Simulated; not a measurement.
Level of theory: DFT PBE, scalar-relativistic, plane waves, PAW. All cells share a 420 eV cutoff and Γ-centred k meshes spaced about 0.3 Å⁻¹ or finer (0.25 for metals, 2π included). No spin polarisation.

Relaxed structures of TeO, with energies over the first row. Coordination counts O atoms around Te (those within 1.25 times the shortest such distance or 1.15 times the sum of covalent radii, 1.27 where that leaves under three; the shortest distance is added where it exceeds 1.18 times the sum of covalent radii; a slash parts the counts of unlike sites).

```
#    form        sites  V (Å³/atom)  coordination  ΔE (meV/atom)
1    Pnma  Te 4c; O 4c         19.8          Te 1              0
2    Pbcm  Te 4d; O 4d         21.0          Te 1             16
3    Cmcm  Te 4c; O 4c         19.7          Te 1             96
4  P4/mmm  Te 1a; O 1b         20.7          Te 2             99
5  P6/mmm  Te 1b; O 1a         20.2          Te 2            166
```

A further structure, relaxed alike:

```cif
data_structure
_symmetry_space_group_name_H-M 'Cmcm'
_symmetry_Int_Tables_number 63
_cell_length_a 3.8426
_cell_length_b 21.0601
_cell_length_c 5.1724
_cell_angle_alpha 90.000
_cell_angle_beta 90.000
_cell_angle_gamma 90.000
_cell_volume 418.57
loop_
_atom_site_label
_atom_site_type_symbol
_atom_site_symmetry_multiplicity
_atom_site_Wyckoff_symbol
_atom_site_fract_x
_atom_site_fract_y
_atom_site_fract_z
_atom_site_occupancy
Te1 Te 4 c 0.00000 0.53055 0.25000 1
Te2 Te 4 c 0.00000 0.71919 0.75000 1
O1 O 8 f 0.00000 0.78905 0.49540 1
```

Problem. Place it among the others.

Solution. It is the lowest, 64 meV/atom below row 1, with space group Cmcm (No. 63) and 26.2 Å³/atom. Counting O atoms around Te, this cell has Te 4 from 4.5 Å/2+4 and row 1 has Te 1. This cell and row 1 both hold Te–Te chains. Te on its first site has 2 Te at 2.89 Å; Te on its second site is surrounded by 2 O at 1.97 Å and 4 O at 2.31 Å; around O lie 1 Te at 1.97 Å and 2 Te at 2.31 Å.

The k mesh leaves some 4 meV/atom of noise in the energy of each metallic cell. No dispersion correction is applied, so the spacing and binding between layers, chains or molecules are poorly described (Cmcm at 26.2 Å³/atom, Pnma, Pbcm, Cmcm at 19.7 Å³/atom), and this can change margins and order among such cells. These runs have no spin–orbit coupling, which can matter for Te. With atoms moved at random, row 2 (by 64 meV/atom) fell into a lower structure. Row 1, row 3, row 4, row 5 and the further cell had no clear such test and can be saddle points. Some candidate types were left out of the draw beforehand, so a known form may be missing.

Time and hardware: 6 of the runs behind this (PBE cell relaxation; inputs of 2 to 8 atoms) needed 88 s to 12 min of wall time each (median 4 min), on 1 to 4 threads of Arm Neoverse N1. Launch command of the longest: `dft run input.yaml --threads 1 --pin off --max-ram 2560MiB --backend cpu --events-out ev --progress --plain --runs-dir out`. The hosts were shared, and the program was a development build.
